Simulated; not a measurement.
ThAs (PtS-type structure)

Computed with an electronic-structure code (plane waves, PAW, 420 eV cutoff): PBE, scalar-relativistic, no spin polarisation, 8×8×6 k-mesh, Gaussian smearing of 0.05 eV; PAW files: the program's generated set soft_2.

```
Th As
1.0
     4.30957    0.00000    0.00000
     0.00000    4.30957    0.00000
     0.00000    0.00000    7.67682
Th As
2 2
Cartesian
  0.0000 2.1548 0.0000
  2.1548 0.0000 3.8384
  0.0000 0.0000 1.9192
  0.0000 0.0000 5.7576
```

The start was a prototype's sites filled with these elements. The Crystallography Open Database lists the compound in space group Fm-3m (rock salt), so this is a trial structure.

The geometry was relaxed with PBE and stays fixed; the gap of the first row includes a band path, the others are on their meshes. A negative pressure means that the level wants a smaller cell.

```
level  k-mesh  gap (eV)  P (GPa)  f electrons (Löwdin)  rough cost (core-min)
  PBE   8×8×6     metal      0.0                  0.53                      –
```

Problem. One more run on this cell gave a gap of zero (metallic), a pressure of -2.3 GPa. Which level was it?
A. PBEsol (8×8×6)
B. LDA (8×8×6)
C. r²SCAN (8×8×6, 500 eV)
D. PBE with spin–orbit coupling (8×8×6)

Solution. A.

Problem. One more run on this cell gave a gap of zero (metallic), a pressure of -0.2 GPa. Which level was it?
A. PBEsol (8×8×6)
B. LDA (8×8×6)
C. r²SCAN (8×8×6, 500 eV)
D. PBE with spin–orbit coupling (8×8×6)

Solution. D.

The levels offered and not asked for:
```
 level         k-mesh  gap (eV)  P (GPa)  f electrons (Löwdin)  rough cost (core-min)
r²SCAN  8×8×6, 500 eV     metal      0.1                  0.50                    0.4
   LDA          8×8×6     metal     -3.4                  0.54                   0.17
```

**Why the levels differ.**

To first order a pressure P at this geometry moves the equilibrium volume by ΔV/V ≈ P/B0, with B0 = 52 GPa from PBE's equation of state: PBEsol −2.26/52.1 = −4.3 %, about 34.1 Å³/atom; LDA −3.44/52.1 = −6.6 %, about 33.3 Å³/atom (from 35.64). These are estimates, not relaxations, and those over 6 % overshoot where the cell shrinks, since it stiffens.

The pressures rise from LDA over PBEsol to PBE. The gradient terms favour an uneven density and so weaken the binding; PBEsol's are smaller than PBE's, and LDA has none.

Pressures are a third of the stress tensor's trace; costs are rough, on shared cores (Intel(R) Xeon(R) 6975P-C (Granite Rapids)).
